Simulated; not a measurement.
# How settings move the results for MoC

```xyz
2
Lattice="0.0000 2.1839 2.1839 2.1839 0.0000 2.1839 2.1839 2.1839 0.0000" Properties=species:S:1:pos:R:3 pbc="T T T"
Mo    0.0000    0.0000    0.0000
C     2.1839    2.1839    2.1839
```

Atoms are numbered in the order listed.

The cell was built from the rocksalt type and relaxed in the same program, and has space group Fm-3m; it needn't be a known or the stable phase.

All numbers below come from DFT, PBE, all-electron LAPW, scalar-relativistic.

Sampling and basis: a Γ-centred 16×16×16 k mesh, Fermi–Dirac smearing of 0.08 eV, basis error target 0.25 meV/atom, no spin polarisation. One setting is then changed at a time.

| filling | energy at zero smearing less the base's (meV/atom) | P (GPa) | cutoff chosen (eV) |
| --- | --- | --- | --- |
| Fermi–Dirac 0.08 eV (base) | 0.0 | -0.07 | 357 |
| tetrahedron | -0.7 | – | 357 |
| cold 0.15 eV | 0.2 | -0.20 | 357 |
| Gaussian 0.2 eV | 0.0 | -0.07 | 357 |
| Fermi–Dirac 0.01 eV | 0.0 | -0.24 | 357 |
| Methfessel–Paxton 0.2 eV | 0.2 | -0.21 | 357 |

Run times: 6 timed runs behind this (inputs of 2 atoms) took 20 to 43 s of wall time each (median 22 s), on one thread (processor not recorded). The program was a development build.
